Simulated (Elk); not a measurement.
# Eigenvalues along a path: a virtual crystal with nuclear charges 20.67

```
cell (Å)
  -2.0002 2.0002 2.0002
  2.0002 -2.0002 2.0002
  2.0002 2.0002 -2.0002
atom  nuclear charge  fractional position
  1  20.67  0.0000 0.0000 0.0000
```

The cell is a prototype at a set volume, not relaxed; it needn't be the stable phase.

Computed with Elk 11.2.3 (with local patches); functional PBE, scalar-relativistic. Settings: a Γ-centred 14×14×14 k mesh, Fermi–Dirac smearing of 0.082 eV, R·Kmax = 7.5, lmax = 8, sphere radii Z=20.67 2.60 bohr, no spin polarisation. Methods: all-electron APW+lo with Dirac cores.

Fractional nuclear charges stand for the mean of neighbouring elements (virtual-crystal approximation).

Elk's basis wasn't converged run by run.

Path points, in fractions of the reciprocal vectors: Γ (0.000, 0.000, 0.000), H (0.500, -0.500, 0.500), N (0.000, 0.000, 0.500), P (0.250, 0.250, 0.250). The distance column jumps between branches of the path. Levels in eV from the Fermi level; bands 5 to 10, counted from the lowest band of the run. The gap is zero.

```
# k(1/Å) point b5 b6 b7 b8 b9 b10
0.000 Γ -4.69 1.52 1.52 1.52 2.63 2.63
0.157 - -4.58 1.50 1.50 1.56 2.53 2.67
0.314 - -4.26 1.46 1.46 1.68 2.25 2.77
0.471 - -3.75 1.43 1.43 1.82 1.88 2.88
0.628 - -3.08 1.32 1.46 1.46 2.13 2.96
0.785 - -2.31 0.80 1.57 1.57 2.42 2.95
0.942 - -1.55 0.31 1.78 1.78 2.72 2.92
1.099 - -0.98 -0.10 2.13 2.13 3.00 3.10
1.256 - -0.71 -0.41 2.59 2.59 3.23 3.67
1.414 - -0.66 -0.60 3.12 3.12 3.39 4.43
1.571 H -0.66 -0.66 3.44 3.44 3.44 4.84
1.729 - -0.64 -0.61 3.06 3.07 3.45 4.75
1.888 - -0.57 -0.50 2.38 2.42 3.48 4.49
2.047 - -0.47 -0.45 1.80 1.87 3.53 4.12
2.205 - -0.68 -0.29 1.28 1.82 3.57 3.69
2.364 - -1.02 -0.11 0.89 2.10 3.29 3.61
2.523 - -1.29 0.04 0.65 2.43 2.99 3.64
2.681 N -1.38 0.10 0.58 2.58 2.88 3.66
2.840 - -1.67 0.21 0.62 2.58 2.86 3.50
2.999 - -2.33 0.46 0.73 2.56 2.80 3.12
3.157 - -3.06 0.79 0.91 2.49 2.64 2.73
3.316 - -3.73 1.12 1.13 2.19 2.43 2.68
3.475 - -4.25 1.31 1.38 1.83 2.46 2.65
3.633 - -4.58 1.46 1.49 1.60 2.57 2.64
3.792 Γ -4.69 1.52 1.52 1.52 2.63 2.63
3.952 - -4.57 1.47 1.47 1.61 2.61 2.61
4.112 - -4.24 1.32 1.32 1.88 2.56 2.56
4.272 - -3.71 1.06 1.06 2.30 2.57 2.57
4.432 - -3.02 0.76 0.76 2.64 2.64 2.85
4.592 - -2.21 0.46 0.46 2.73 2.73 3.47
4.752 - -1.36 0.23 0.23 2.81 2.81 4.11
4.912 - -0.61 0.07 0.07 2.88 2.88 4.71
5.072 - -0.15 -0.03 -0.03 2.91 2.91 4.83
5.152 P -0.06 -0.06 -0.06 2.92 2.92 4.80
5.232 - -0.07 -0.07 -0.04 2.91 2.91 4.82
5.392 - -0.12 -0.09 -0.09 2.87 2.87 4.98
5.552 - -0.13 -0.11 -0.11 2.80 2.80 5.15
5.712 - -0.16 -0.16 0.06 2.73 2.73 5.28
5.872 - -0.25 -0.25 0.49 2.73 2.73 5.33
6.032 - -0.38 -0.38 1.16 2.85 2.85 5.29
6.192 - -0.52 -0.52 2.01 3.06 3.06 5.15
6.352 - -0.62 -0.62 2.92 3.32 3.32 4.95
6.512 H -0.66 -0.66 3.44 3.44 3.44 4.84
7.872 P -0.06 -0.06 -0.06 2.92 2.92 4.80
7.951 - -0.10 -0.09 -0.01 2.91 2.92 4.83
8.108 - -0.40 -0.09 0.13 2.84 2.91 5.00
8.265 - -0.82 -0.04 0.30 2.75 2.90 4.39
8.422 - -1.16 0.03 0.46 2.65 2.88 3.94
8.579 - -1.36 0.09 0.56 2.59 2.88 3.69
8.658 N -1.38 0.10 0.58 2.58 2.88 3.66
```

The Elk run behind this needed 11 s of wall time on one thread of Arm Neoverse V1. The command was `OMP_NUM_THREADS=1 elk`. The host was shared, so the time is rough.
